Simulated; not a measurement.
# Ge started on an O site in monoclinic HfO2, 96 atoms, charge +1 (first site at 0.464, 0.419, 0.580 in fractions of the cell)

All numbers come from an electronic-structure code (PAW, plane waves, no spin–orbit coupling) at the single k point (¼, ¼, ¼) without its symmetry partners. The atoms were relaxed with PBEsol in a fixed cell; other functionals are single points on those atoms unless said otherwise. The valence top and gap of the host come from its small cell on a dense mesh, with the band extrema sought between the mesh points, lined up by the mean potential, PBEsol gap 3.97 eV, HSE06 gap 5.67 eV. The charge correction uses an assumed dielectric constant of 18.

Cell: a = 10.192 Å, b = 10.353 Å, c = 10.541 Å, α = 90.00°, β = 99.61°, γ = 90.00°.

Nearest atoms after relaxation, from the placed atom (for vacancies from the middle of the vacant sites): O at 1.94 Å, Hf at 2.51 Å, O at 2.59 Å, O at 2.63 Å, O at 2.66 Å, Hf at 2.67 Å, Hf at 2.69 Å, O at 2.77 Å.

Chemical potentials μ are those of reference phases of the elements at zero temperature by the same functional (the usual solids, diamond for C, grey Sn, and the molecules H2, N2, O2, F2, Cl2, Br2 and S8).

| functional | E(defect) − E(host) − Σ nμ + q·E_VBM (eV) | monopole (eV) | alignment (eV) | formation energy at E_F = VBM (eV) | moment (μB) | wall time, shared host |
| --- | --- | --- | --- | --- | --- | --- |
| PBEsol | 6.73 | 0.11 | 0.09 | 6.93 | 1.0 | 24 s on NVIDIA GB200 (relaxation) |
| HSE06 | 6.48 | 0.11 | 0.10 | 6.69 | 1.0 | 110 s on NVIDIA GB200 |

HSE06 one-electron levels near the gap (the ten most localised at most), from the host's valence top, not corrected for the charge's images:

| level (eV) | spin | filling | atoms sharing it | element of the atom with most weight |
| --- | --- | --- | --- | --- |
| -0.09 | up | 1.00 | 21.5 | O |
| -0.07 | down | 1.00 | 19.9 | O |
| -0.06 | up | 1.00 | 24.2 | O |
| -0.02 | down | 1.00 | 15.7 | O |
| 2.36 | up | 1.00 | 5.9 | Ge |
| 2.58 | down | 1.00 | 6.0 | Ge |
| 3.26 | up | 1.00 | 5.5 | Ge |
| 4.92 | down | 0.00 | 6.9 | Ge |
| 5.56 | up | 0.00 | 10.4 | Ge |
| 5.69 | down | 0.00 | 12.5 | Hf |

All elements are taken at their own reference at once; growth conditions shift these energies, within the limits that competing phases set.

One k point and a cell of this size can leave errors of several tenths of an eV in such numbers.
